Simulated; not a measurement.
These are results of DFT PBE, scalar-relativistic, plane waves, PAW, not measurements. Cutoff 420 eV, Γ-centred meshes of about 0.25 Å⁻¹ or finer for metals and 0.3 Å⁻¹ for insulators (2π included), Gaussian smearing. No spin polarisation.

These are static total energies at zero pressure.

Compare these two cells of Ba2TeMo2, each relaxed at this level.

A.

```yaml
crystal:
  lattice:
    - [-2.58044, 2.59155, 5.87384]
    - [2.58044, -2.59155, 5.87384]
    - [2.58044, 2.59155, -5.87384]
  atoms:
    - { symbol: Ba, position: [0.31451, 0.81451, 0.50000] }
    - { symbol: Ba, position: [0.68549, 0.18549, 0.50000] }
    - { symbol: Te, position: [0.00000, 0.00000, 0.00000] }
    - { symbol: Mo, position: [0.29182, 0.50000, 0.79182] }
    - { symbol: Mo, position: [0.70818, 0.50000, 0.20818] }
```

B.

```yaml
crystal:
  lattice:
    - [7.99211, 0.00000, 0.00000]
    - [0.00000, 7.99211, 0.00000]
    - [0.00000, 0.00000, 4.93799]
  atoms:
    - { symbol: Ba, position: [0.19291, 0.69291, 0.50000] }
    - { symbol: Ba, position: [0.30709, 0.19291, 0.50000] }
    - { symbol: Ba, position: [0.80709, 0.30709, 0.50000] }
    - { symbol: Ba, position: [0.69291, 0.80709, 0.50000] }
    - { symbol: Te, position: [0.00000, 0.00000, 0.00000] }
    - { symbol: Te, position: [0.50000, 0.50000, 0.00000] }
    - { symbol: Mo, position: [0.40825, 0.90825, 0.00000] }
    - { symbol: Mo, position: [0.09175, 0.40825, 0.00000] }
    - { symbol: Mo, position: [0.59175, 0.09175, 0.00000] }
    - { symbol: Mo, position: [0.90825, 0.59175, 0.00000] }
```

Question: Which form is favoured at zero pressure, and by what margin per atom?

Answer: A is lower, by 41 meV/atom. A has space group Immm (No. 71), 31.4 Å³/atom and no gap on its mesh; B has space group P4/mbm (No. 127), 31.5 Å³/atom and no gap. Counting Ba or Mo atoms around Te (for each partner element, those within 1.25 times its shortest distance or 1.15 times the sum of covalent radii, where it is the nearest in units of that sum or under 1.3), A has Te 8 and B has Te 12. Even the lower one lies +0.28 eV/atom against the reference forms of the elements (uncorrected), so neither is stable at this level. In A, Ba has 2 Te at 3.39 Å, 4 Mo at 3.55 Å, 4 Ba at 3.96 Å, 2 Mo at 3.99 Å and 1 Ba at 4.36 Å; Te is surrounded by 4 Mo at 2.99 Å and 4 Ba at 3.39 Å; Mo has 1 Mo at 2.16 Å, 2 Te at 2.99 Å, 1 Mo at 3.03 Å, 4 Ba at 3.55 Å and 2 Ba at 3.99 Å. In B, Ba is surrounded by 6 Mo at 3.45–3.47 Å, 4 Te at 3.81 Å, 4 Ba at 4.10 Å and 1 Ba at 4.36 Å; Te is surrounded by 4 Mo at 3.34 Å and 8 Ba at 3.81 Å; Mo is surrounded by 1 Mo at 2.07 Å, 2 Te at 3.34 Å and 6 Ba at 3.45–3.47 Å. Both come from trial cells of a structure search, whose lowest cell (I4/mmm, 28.8 Å³/atom) lies 216 meV/atom below the lower of the two.

Spin–orbit coupling, which can matter for Te, is left out. Trial moments fell under 0.15 μB along the way in Immm and P4/mbm; another start might hold them. Cells relaxed within their symmetry can be saddle points. Some structure types and database cells were kept out of the candidates from the start, so a known form may be missing.

Wall times with 5 to 10 atoms in the input, where recorded: PBE single point (2 runs), 83 to 88 s each; PBE cell relaxation (3 runs), 3.9 to 5.9 min each. They ran on one thread of Arm Neoverse V1. Launch command: `dft run input.yaml --threads 1 --pin off --max-ram 2560MiB --backend cpu --events-out ev --progress --plain --runs-dir out`. Each time covers all that its run computed. The hosts were shared, so the times are rough. The program was a development build.
